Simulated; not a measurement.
**Si₃GeO₈: stable or not**

The cell was found from a structure generator's guess, not taken from experiment.

Computed with DFT PBE, scalar-relativistic, plane waves, PAW. The final run on the 12-atom cell used 420 eV, a Γ-centred 6×6×4 mesh, 0.02 eV smearing and no spin polarisation.

```xyz
12
Lattice="5.0157 0.0000 0.0000 0.0000 5.0157 0.0000 0.0000 0.0000 7.4737" Properties=species:S:1:pos:R:3 pbc="T T T"
Si    0.0000    0.0000    3.7368
Si    2.5078    0.0000    5.5477
Si    0.0000    2.5078    1.9260
Ge    2.5078    2.5078    0.0000
O     3.7574    4.4950    4.6371
O     1.2091    1.9078    1.0082
O     3.1078    1.2091    6.4655
O     0.5207    3.7574    2.8366
O     1.9078    3.8066    6.4655
O     4.4950    1.2583    2.8366
O     1.2583    0.5207    4.6371
O     3.8066    3.1078    1.0082
```

Energies over the elements count from the elements' standard structures at the same level (O₂ as a molecule), with no fitted energy shifts.

**Question.** These tests were run: energy against the elements; phonons at Γ. What do they show?

**Answer.**

```csv
test,result
energy against the elements,−2.476 eV/atom
phonons at Γ,lowest optical mode 39 cm⁻¹
```

It fails none of these tests. Whether a mixture of other phases lies lower isn't tested here. Phonons away from Γ weren't computed.

The run for the phonons used a 6×6×4 k mesh.

Wall time of the runs, where recorded: PBE single point (12 atoms), 5.4 s; PBE cell relaxation (12 atoms), 44 s; PBE phonon run, 14 min. They ran on one thread of AMD EPYC 9R45 (Zen 5). Launch command: `dft run input.yaml --threads 1 --pin off --max-ram 2560MiB --backend cpu --events-out ev --progress --plain --runs-dir out`. Each time covers all that its run computed. The hosts were shared, so the times are rough. The program was a development build.
